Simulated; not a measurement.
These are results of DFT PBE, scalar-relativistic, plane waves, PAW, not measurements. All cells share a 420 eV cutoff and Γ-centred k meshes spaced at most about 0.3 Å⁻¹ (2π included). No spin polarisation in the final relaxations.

Temperature and zero-point effects are left out. All come from trial cells, and lower structures may exist.

Problem. Order these relaxed structures of MgZnO2 by energy, lowest first, with the energy over the lowest of them.
A.

Space group P-4m2 (No. 115). a = 3.281 Å, b = 3.281 Å, c = 4.550 Å, α = 90.00°, β = 90.00°, γ = 90.00°
```csv
atom,site,symmetry,x,y,z
Mg,1a,-4m2,0.0000,0.0000,0.0000
Zn,1c,-4m2,0.5000,0.5000,0.5000
O,2g,2mm.,0.5000,0.0000,0.2461
```

B.

Space group P4/mmm (No. 123). a = 3.040 Å, b = 3.040 Å, c = 4.288 Å, α = 90.00°, β = 90.00°, γ = 90.00°
| atom | site | symmetry | x | y | z |
| --- | --- | --- | --- | --- | --- |
| Mg | 1d | 4/mmm | 0.5000 | 0.5000 | 0.5000 |
| Zn | 1a | 4/mmm | 0.0000 | 0.0000 | 0.0000 |
| O | 1b | 4/mmm | 0.0000 | 0.0000 | 0.5000 |
| O | 1c | 4/mmm | 0.5000 | 0.5000 | 0.0000 |

Solution. A (0 meV/atom), B (29 meV/atom). Forms: A Mg and Zn ordered on zinc blende sites, P-4m2; B Mg and Zn ordered on rock salt sites, P4/mmm. Counting O atoms around Mg and Zn (those within 1.25 times the shortest such distance or 1.15 times the sum of covalent radii): A has Mg 4, Zn 4; B has Mg 6, Zn 6.

Cells relaxed within their symmetry can be saddle points. Some candidate types were left out of the draw beforehand, so a known form may be missing.

Run times: of two of the runs behind this (PBE cell relaxation; inputs of 4 atoms), the shorter took 10 s of wall time and the longer 70 s, on one thread of Intel Xeon at 2.7 GHz. Launch command: `dft run input.yaml --threads 1 --pin off --max-ram 2560MiB --backend cpu --events-out ev --progress --plain --runs-dir out`. The hosts were shared, so the times are rough. The program was a development build.
